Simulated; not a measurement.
The calculation used an electronic-structure code, DFT PBE, scalar-relativistic, plane waves, PAW. Cutoff 420 eV, Γ-centred meshes of about 0.25 Å⁻¹ or finer for metals and 0.3 Å⁻¹ for insulators (2π included), Gaussian smearing. No spin polarisation.

Relaxed structures of K3HF4, with energies over the first row. Coordination counts F or H atoms around K (for each partner element, those within 1.25 times its shortest distance or 1.15 times the sum of covalent radii, where it is the nearest in units of that sum or under 1.3; a plus sign parts groups by distance over the sum of covalent radii; a slash parts the counts of unlike sites).

| # | form | sites | V (Å³/atom) | coordination | ΔE (meV/atom) |
| --- | --- | --- | --- | --- | --- |
| 1 | Pmmm | K 2q, 1e; H 1h; F 2s, 2t | 17.8 | K 6/8 | 0 |
| 2 | Pm | K 1b, 1a, 1b; H 1a; F 1b, 1a, 1b, 1a | 20.9 | K 4/5/6 | 2 |
| 3 | Cmmm | K 4e, 2c; H 2d; F 4i, 4h | 22.6 | K 2/4 | 73 |
| 4 | Pm | K 1b, 1a, 1a; H 1b; F 1b, 1b, 1a, 1a | 18.7 | K 5/6/7+4 | 100 |
| 5 | Pmm2 | K 1c, 1d, 1b; H 1a; F 1a, 1c, 1d, 1b | 18.4 | K 1+4/6/7 | 143 |

A further structure, relaxed alike:

```
CELL_PARAMETERS angstrom
3.63516 2.09876 3.11202
-3.63516 2.09876 3.11202
0.00000 -4.19752 3.11202
ATOMIC_POSITIONS crystal
K 0.25094 0.75959 0.25094
K 0.25094 0.25094 0.75959
K 0.75959 0.25094 0.25094
H 0.86330 0.86330 0.86330
F 0.26187 0.26187 0.26187
F 0.75963 0.09410 0.75963
F 0.75963 0.75963 0.09410
F 0.09410 0.75963 0.75963
```

Question: Where does it fall in the ranking, and at what energy?

Answer: It falls between rows 4 and 5, 112 meV/atom above row 1, with space group R3m (No. 160) and 17.8 Å³/atom. Counting F or H atoms around K, this cell has K 6+1 and row 1 has K 6/8. Around K lie 6 F at 2.60–2.76 Å and 1 H at 2.94 Å; around H lie 3 F at 1.41 Å and 3 K at 2.94 Å; F on a site of symmetry 3m is surrounded by 6 K at 2.60–2.63 Å; around F on a site of symmetry m lie 1 H at 1.41 Å, 2 F at 2.43 Å and 4 K at 2.72–2.76 Å.

With hydrogen, zero-point motion can shift such differences by 10 meV/atom or more. With atoms moved at random, row 3 went lower on a coarse mesh, which no converged run confirmed. With atoms moved at random, row 1 (by 18 meV/atom) fell into a lower structure and row 2 came back. Row 4, row 5 and the further cell had no clear such test and can be saddle points.

Wall times, where recorded: PBE cell relaxation (6 runs, 8 atoms), 68 s to 2.4 min each on one thread; PBE phonon run, 8.8 min on 3 threads. They ran on Intel Xeon Platinum 8259CL (Skylake/Cascade Lake). Launch command of the longest: `dft run input.yaml --threads 3 --pin off --max-ram 7680MiB --backend cpu --events-out ev --progress --plain --runs-dir out`. Each time covers all that its run computed. The hosts were shared with other jobs. The program was a development build.
